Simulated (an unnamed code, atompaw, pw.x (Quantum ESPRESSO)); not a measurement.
## molybdenum (Mo): does the PAW (atompaw) potential hold in the solid?

Mo, PAW, made with atompaw 4.2.0.5 (LDA (PW92), scalar-relativistic). Core [Kr], reference 4d5 5s1 5p0. Waves: 5s (bound): rc 3.00 bohr; 5s channel at 3.65 Ry: rc 2.35 bohr; 5p (bound, empty): rc 3.00 bohr; 5p channel at 0.8 Ry: rc 3.00 bohr; 4d (bound): rc 2.50 bohr; 4d channel at 4.25 Ry: rc 2.50 bohr. Local part: bessel scheme, radius 2.90 bohr. Core correction: smooth core density matched at 1.65 bohr. Augmentation charge: sinc compensation charge, radius 3.00 bohr; PAW radius 3.00 bohr; waves and projectors: modrrkj vanderbiltortho.

Atomic tests: cutoffs needed: 15 Ry and 25 Ry (the cutoffs (Ry, on a coarse ladder) from which the occupation-weighted sum of valence levels, in a spherical-Bessel basis at the reference potential, stays within 10 and 1 mRy of its value at 400 Ry); ghost test: no extra level below or beside the all-electron valence levels (s, p, d, f tested) (spherical-Bessel basis up to 400 Ry, 20 bohr box); lowest eigenvalue of the overlap operator: 0.01 (p channel).

Crystal test: fcc Mo in pw.x 7.5, no spin, 14³ k-points, Fermi–Dirac smearing 0.01 Ry, cutoffs 40/400 Ry. The lattice is a test structure that the element need not adopt, and mesh and smearing are coarse.

pw.x input:

```
&control
  calculation='scf', prefix='x', pseudo_dir='./', outdir='./tmp', tstress=.true., disk_io='low'
/
&system
  ibrav=0, nat=1, ntyp=1, ecutwfc=40, ecutrho=400, nbnd=10,
  occupations='smearing', smearing='fd', degauss=0.01
/
&electrons
  conv_thr=1e-09, mixing_beta=0.4, electron_maxstep=70
/
ATOMIC_SPECIES
Mo 1.0 Mo.UPF
CELL_PARAMETERS angstrom
  0.00000000 1.96850669 1.96850669
  1.96850669 0.00000000 1.96850669
  1.96850669 1.96850669 0.00000000
ATOMIC_POSITIONS crystal
Mo 0.0000 0.0000 0.0000
K_POINTS automatic
14 14 14 0 0 0
```

```bash
pw.x < Mo.scf.in > Mo.scf.out
```

How does the run end?

It converges; the pressure is -98.81 GPa against 0.23 GPa from all-electron LAPW. The largest radius (3.00 bohr) exceeds half the bond length (2.63 bohr), so the spheres overlap, which is one possible source of error among others. The pseudo pressure rises with volume over the whole range, a mechanical instability. A pressure error of this size marks a broken potential; the numbers have no physical meaning. The log shows:

```
     total energy              =    -389.91945695 Ry
     estimated scf accuracy    <       4.61972209 Ry
     iteration #  3     ecut=    40.00 Ry     beta= 0.40
     negative rho (up, down):  8.791E-03 0.000E+00
     total energy              =    -390.12421803 Ry
     estimated scf accuracy    <       0.00317786 Ry
     iteration #  4     ecut=    40.00 Ry     beta= 0.40
     [... 82 repeated lines left out ...]
     negative rho (up, down):  1.002E-02 0.000E+00
     total energy              =    -390.22274838 Ry
     estimated scf accuracy    <       0.00165072 Ry
     [... 5 iterations left out ...]
     iteration # 10     ecut=    40.00 Ry     beta= 0.40
     negative rho (up, down):  3.108E-02 0.000E+00
     total energy              =    -390.22743609 Ry
     estimated scf accuracy    <          1.6E-09 Ry
     iteration # 11     ecut=    40.00 Ry     beta= 0.40
     negative rho (up, down):  3.109E-02 0.000E+00
     total energy              =    -390.22743610 Ry
     estimated scf accuracy    <       0.00000002 Ry
     iteration # 12     ecut=    40.00 Ry     beta= 0.40
     negative rho (up, down):  3.102E-02 0.000E+00
     total energy              =    -390.22743610 Ry
     estimated scf accuracy    <       0.00000003 Ry
     iteration # 13     ecut=    40.00 Ry     beta= 0.40
     negative rho (up, down):  3.102E-02 0.000E+00
     the Fermi energy is  -217.2741 ev
!    total energy              =    -390.22743610 Ry
     estimated scf accuracy    <          2.6E-12 Ry
     smearing contrib. (-TS)   =      -0.04589404 Ry
     The total energy is F=E-TS. E is the sum of the following terms:
     one-electron contribution =    -130.61943081 Ry
     hartree contribution      =      14.76533286 Ry
     xc contribution           =     -19.33654335 Ry
     ewald contribution        =     -22.18518315 Ry
     one-center paw contrib.   =    -232.80571761 Ry
     convergence has been achieved in  13 iterations
     negative rho (up, down):  3.102E-02 0.000E+00
          total   stress  (Ry/bohr**3)                   (kbar)     P=     -988.11
```

One of the runs behind this, made with atompaw, took 5 s of wall time on one thread of Intel Xeon Platinum 8488C. Command: `atompaw < Mo.input > Mo.log`. The machine was shared with other jobs.
